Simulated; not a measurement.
Computed with an electronic-structure code, DFT PBE, scalar-relativistic, plane waves, PAW. Settings: cutoff 420 eV, Γ-centred meshes spaced at most about 0.3 Å⁻¹, and about 0.25 Å⁻¹ or finer for metals (2π included), Gaussian smearing. Collinear spin in cells that started with moments and kept them past the coarse steps, no spin elsewhere.

These are static total energies at zero pressure. All come from trial cells, and lower structures may exist.

Question: Order these relaxed structures of Al₃VN₄ by energy, lowest first, with the energy over the lowest of them.
A.

Space group P-6m2 (No. 187). a = 2.816 Å, b = 2.816 Å, c = 10.348 Å, α = 90.00°, β = 90.00°, γ = 120.00°
| atom | site | symmetry | x | y | z |
| --- | --- | --- | --- | --- | --- |
| Al | 2i | 3m. | 0.6667 | 0.3333 | 0.2508 |
| Al | 1f | -6m2 | 0.6667 | 0.3333 | 0.5000 |
| V | 1e | -6m2 | 0.6667 | 0.3333 | 0.0000 |
| N | 2h | 3m. | 0.3333 | 0.6667 | 0.1268 |
| N | 2h | 3m. | 0.3333 | 0.6667 | 0.3752 |

B.

Space group Cmmm (No. 65). a = 5.824 Å, b = 8.275 Å, c = 2.878 Å, α = 90.00°, β = 90.00°, γ = 90.00°
| atom | site | symmetry | x | y | z |
| --- | --- | --- | --- | --- | --- |
| Al | 4e | ..2/m | 0.2500 | 0.2500 | 0.0000 |
| Al | 2c | mmm | 0.5000 | 0.0000 | 0.5000 |
| V | 2d | mmm | 0.0000 | 0.0000 | 0.5000 |
| N | 4g | 2mm | 0.7415 | 0.0000 | 0.0000 |
| N | 4j | m2m | 0.5000 | 0.7548 | 0.5000 |

C.

Space group Pm-3m (No. 221). a = 4.105 Å, b = 4.105 Å, c = 4.105 Å, α = 90.00°, β = 90.00°, γ = 90.00°
| atom | site | symmetry | x | y | z |
| --- | --- | --- | --- | --- | --- |
| Al | 3d | 4/mm.m | 0.5000 | 0.0000 | 0.0000 |
| V | 1b | m-3m | 0.5000 | 0.5000 | 0.5000 |
| N | 3c | 4/mm.m | 0.0000 | 0.5000 | 0.5000 |
| N | 1a | m-3m | 0.0000 | 0.0000 | 0.0000 |

D.

Space group P4/mmm (No. 123). a = 2.866 Å, b = 2.866 Å, c = 8.378 Å, α = 90.00°, β = 90.00°, γ = 90.00°
```
atom  site  symmetry       x       y       z
  Al    2g       4mm  0.0000  0.0000  0.7543
  Al    1c     4/mmm  0.5000  0.5000  0.0000
   V    1d     4/mmm  0.5000  0.5000  0.5000
   N    1a     4/mmm  0.0000  0.0000  0.0000
   N    2h       4mm  0.5000  0.5000  0.2432
   N    1b     4/mmm  0.0000  0.0000  0.5000
```

Answer: D (0 meV/atom), B (22 meV/atom), C (46 meV/atom), A (364 meV/atom). Forms: D Al and V ordered on rock salt sites, P4/mmm, moments up to 0.7 μB; B Al and V ordered on rock salt sites, Cmmm, moments up to 1.3 μB; C Al and V ordered on rock salt sites, Pm-3m, moments up to 1.0 μB; A Al and V ordered on tungsten carbide sites, P-6m2, no spin. Counting N atoms around Al and V (those within 1.25 times the shortest such distance or 1.15 times the sum of covalent radii): D has Al 6, V 6; B has Al 6, V 6; C has Al 6, V 6; A has Al 6, V 6.

The magnetic state reached may not be the lowest. Trial moments died out on the coarse mesh in P-6m2; another magnetic start might hold. Cells relaxed within their symmetry can be saddle points. Some types were kept out of the candidates beforehand, so the set may lack a known form.

Wall times with 8 atoms in the input, where recorded: PBE single point, 17 s; PBE cell relaxation (4 runs), 39 s to 3.8 min each. They ran on one thread of Intel Xeon Platinum 8259CL (Skylake/Cascade Lake). Launch command: `dft run input.yaml --threads 1 --pin off --max-ram 2560MiB --backend cpu --events-out ev --progress --plain --runs-dir out`. This isn't a like-for-like benchmark. The hosts were shared, and the program was a development build.
